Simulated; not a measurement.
input.yaml

```yaml
crystal:
  lattice:
    - [14.0, 0.0, 0.0]
    - [0.0, 14.4, 0.0]
    - [0.0, 0.0, 14.8]
  atoms:
    - { symbol: Rb, position: [0.5, 0.5, 0.5], spin: 1.0 }
  symmetry: { detect: false, time_reversal: true }
hamiltonian:
  xc: pbe
  pseudopotentials:
    kind: paw
    paw:
      Rb: "pseudopotentials/Rb.paw"
basis:
  ecutwfc: 420
  fft_grid_basis: typed
kpoints:
  mp_grid: { grid: [1, 1, 1], shift: [0, 0, 0] }
magnetization:
  spin_polarized: true
scf:
  occupations: { method: fermi_dirac, width: 0.01 }
```

and its output:

```
Engine: dft, aarch64-unknown-linux-gnu
Pseudopotentials: kind: paw
Pseudopotential: Rb, paw, valence charge 9, recommended cutoff 420 eV (normal) 
Functional definition: PBE
  parameter kappa = 0.804
  parameter beta = 0.06672455060314922
  exchange = pbe_x(kappa = kappa, mu = beta*pi^2/3)
  correlation = pbe_c(beta = beta)
Crystal: 1 atoms, lattice volume = 2983.680 Å³
Basis set: ecut = 420 eV, 58327 PW (Γ)
Bands: 9, of which v1, the nominal top of the filled ones, is band 5 counted from 1 (4 counted from 0)
Symmetry: 1 space group operations
k-points: 1
Non-local potential: Rb, projectors of the file, l = 0: 3, l = 1: 2, l = 2: 2
PAW form: soft (Blöchl's): semilocal exchange-correlation on the pseudo side does not see the compensation charge
PAW one-centre angular grid: Rb, 110 points (default); XC on 64 Gauss nodes
Initial density: superposition of atomic densities (neutral atoms: chi_scale 0, normalization atom)
Starting moments: Σ|m| = 1 μB on 1 of 1 site
Initial wavefunctions: pseudopotential atomic-orbital guess
Functional: x = pbe(κ = 0.804, μ = 0.2195149727645171), c = pbe(β = 0.06672455060314922)
iter 1 solved again at ethr=7.51e-5 eV; its pass at ethr=3.10e-3 eV (dr2=6.76e-3 eV) is discarded
SCF iter   1: F=—  HF=-3266.329394 eV  |F-HF|=—  |Δ(HF+E_count)|=         —  Δρ=3.01e-3 (↑3.01e-3 ↓2.72e-3)  dr2=6.28e-3  dr2_m=2.24e-1  M=0.997 μB ∫|m|=0.997 μB  β_m=0.30  ethr=7.51e-5  ⟨swp⟩=3.0  Hψ=230  notcnv=0
spin=Collinear: Resta preconditioning applied to the charge; magnetization (m = ρ↑ − ρ↓) channel mixes plain (no charge-response kernel on spin).
SCF iter   2: F=—  HF=-3266.450516 eV  |F-HF|=—  |Δ(HF+E_count)|=   1.21e-1  Δρ=2.12e-3 (↑2.12e-3 ↓1.98e-3)  dr2=2.42e-3  dr2_m=1.15e-1  M=1.000 μB ∫|m|=1.000 μB  β_m=0.30  ethr=6.98e-5  ⟨swp⟩=3.5  Hψ=39  notcnv=0
spin-set hold released at iteration 2 (site moments show no strong build): the magnetisation degrees of freedom join the quasi-Newton model from the next iteration; the mixer history was kept
SCF iter   3: F=—  HF=-3266.509256 eV  |F-HF|=—  |Δ(HF+E_count)|=   5.87e-2  Δρ=1.48e-3 (↑1.45e-3 ↓1.48e-3)  dr2=1.86e-4  dr2_m=5.85e-2  M=1.000 μB ∫|m|=1.000 μB  β_m=0.06  ethr=2.69e-5  ⟨swp⟩=4.5  Hψ=53  notcnv=0
SCF iter   4: F=—  HF=-3266.529204 eV  |F-HF|=—  |Δ(HF+E_count)|=   1.99e-2  Δρ=1.22e-3 (↑1.17e-3 ↓1.22e-3)  dr2=2.00e-4  dr2_m=3.89e-2  M=1.000 μB ∫|m|=1.000 μB  β_m=0.29  ethr=2.07e-6  ⟨swp⟩=3.0  Hψ=41  notcnv=0
SCF iter   5: F=—  HF=-3266.572166 eV  |F-HF|=—  |Δ(HF+E_count)|=   4.30e-2  Δρ=2.59e-4 (↑2.50e-4 ↓2.59e-4)  dr2=3.26e-5  dr2_m=1.76e-3  M=1.000 μB ∫|m|=1.000 μB  β_m=0.62  ethr=2.07e-6  ⟨swp⟩=7.0  Hψ=73  notcnv=0
SCF iter   6: F=—  HF=-3266.576404 eV  |F-HF|=—  |Δ(HF+E_count)|=   4.24e-3  Δρ=2.06e-5 (↑1.76e-5 ↓2.06e-5)  dr2=1.05e-5  dr2_m=8.75e-6  M=1.000 μB ∫|m|=1.002 μB  β_m=0.81  ethr=3.62e-7  ⟨swp⟩=6.0  Hψ=67  notcnv=0  defer=1
SCF iter   7: F=—  HF=-3266.576629 eV  |F-HF|=—  |Δ(HF+E_count)|=   2.25e-4  Δρ=2.60e-6 (↑1.29e-6 ↓2.60e-6)  dr2=5.73e-7  dr2_m=5.08e-8  M=1.000 μB ∫|m|=1.002 μB  β_m=0.85  ethr=1.16e-7  ⟨swp⟩=4.5  Hψ=48  notcnv=0  defer=1
SCF iter   8: F=—  HF=-3266.576630 eV  |F-HF|=—  |Δ(HF+E_count)|=   1.43e-6  Δρ=3.26e-7 (↑3.26e-7 ↓1.99e-7)  dr2=2.62e-8  dr2_m=6.55e-10  M=1.000 μB ∫|m|=1.002 μB  β_m=0.92  ethr=1.11e-9  ⟨swp⟩=1.0  Hψ=64  notcnv=0
SCF iter   9: F=—  HF=-3266.576631 eV  |F-HF|=—  |Δ(HF+E_count)|=   6.13e-7  Δρ=7.18e-8 (↑6.71e-8 ↓7.18e-8)  dr2=1.93e-9  dr2_m=5.52e-11  M=1.000 μB ∫|m|=1.002 μB  β_m=0.96  ethr=2.91e-10  ⟨swp⟩=2.0  Hψ=34  notcnv=0
iter 10 met the thresholds in force, and the SCF goes on: an eigenvalue changes by 1.90 meV, over its tolerance of 0.50 meV (output.eigenvalues, Limitations)
SCF iter  10: F=-3266.576631 eV  HF=-3266.576631 eV  |F-HF|=1.24e-10  |Δ(HF+E_count)|=   7.89e-8  Δρ=2.32e-8 (↑2.32e-8 ↓1.09e-8)  dr2=1.06e-10  dr2_m=2.40e-12  M=1.000 μB ∫|m|=1.002 μB  β_m=0.98  ethr=2.14e-11  ⟨swp⟩=2.5  Hψ=36  notcnv=0
iter 11 met the thresholds in force, and the SCF goes on: an eigenvalue changes by 1.12 meV, over its tolerance of 0.50 meV (output.eigenvalues, Limitations)
SCF iter  11: F=-3266.576631 eV  HF=-3266.576631 eV  |F-HF|=5.96e-11  |Δ(HF+E_count)|=  2.43e-10  Δρ=5.07e-9 (↑5.07e-9 ↓4.52e-9)  dr2=5.55e-12  dr2_m=2.31e-13  M=1.000 μB ∫|m|=1.002 μB  β_m=1.00  ethr=1.18e-12  ⟨swp⟩=1.0  Hψ=61  notcnv=0
Mixer restart at iter 11: flushing history
SCF iter  12: F=-3266.576631 eV  HF=-3266.576631 eV  |F-HF|=4.55e-13  |Δ(HF+E_count)|=  6.23e-11  Δρ=2.91e-9 (↑2.91e-9 ↓2.22e-9)  dr2=1.55e-12  dr2_m=1.84e-14  M=1.000 μB ∫|m|=1.002 μB  ethr=1.00e-12  ⟨swp⟩=1.0  Hψ=45  notcnv=0
SCF 1 converged in 12 iterations: F = -3266.576631 eV  dr2 = 1.55e-12
iteration 12: the least curvature of the free energy that was read at this close is 0.645 (0.917 in the run's own bands): not negative
SCF converged after 12 iterations
an eigenvalue changed by more than its tolerance at an iteration that met the thresholds in force, so the SCF went on 2 times, its first undamped step at iteration 11: the last check found none over its tolerance
Magnetization: 1.0000 μB (5.0000 up, 4.0000 down)
Absolute magnetization: 1.0054 μB (∫|ρ↑−ρ↓|, with the PAW one-centre terms)
Spin contamination: 0.0001 ħ² per cell (⟨S²⟩ above its minimum at these occupations)
Per-site moments (μB) at R_I (Å): [(0.9925955472889975, 5.775)]
Free energy (F): -3266.576631 eV
Harris-Foulkes:  -3266.576631 eV  (|F-HF|=4.55e-13)
Internal energy: -3266.576631 eV  (E = F + TS)
E sigma→0 (E₀):  -3266.576631 eV
Fermi energy:    -1.858869 eV
--- Per-component energies (eV) ---
  E_band       = -160.208653
  E_kinetic    = 189.958244
  E_local      = -1185.113636  (includes V_loc(G=0)·N_el)
  E_nonlocal   = 173.724038
  E_hartree    = 416.072478
  E_xc         = -128.337950
  E_vxc        = -133.952827  (∫ρ·V_xc dr)
  E_paw        = -2618.032674  (= ΣΔE_a)
  E_vpaw       = -36.969411  (= ΣTr[D̂ρ^β])
  E_aug_tail   = -0.000001  (compensation charges beyond the density's cutoff)
  E_ewald      = -114.847129
  E_smearing   = -0.000000  (= −TS)
  E_closure    = 0.000000  (closes the sum)
  Σ components = -3266.576631   (vs F -3266.576631, Δ=0.00e0)
--- Band table (eV) ---
  k-point 0 ↑: bands = ["-31.7098", "-15.8022", "-15.8022", "-15.8021", "-2.2884", "-0.7206", "-0.7130", "-0.7039", "-0.2482"]
  k-point 0 ↓: bands = ["-31.6624", "-15.7140", "-15.7139", "-15.7137", "-1.4293", "0.2789", "0.3696", "0.3830", "0.3974"]
```

Command:

```sh
dft run input.yaml --threads 4 --pin off --max-ram 8192MiB --backend cpu --events-out ev --progress --plain --runs-dir out
```

On 4 threads of Arm Neoverse V1 (shared host) this took about 9.4 s of wall time and 35 s of CPU time, with 1.5 GiB at the peak.
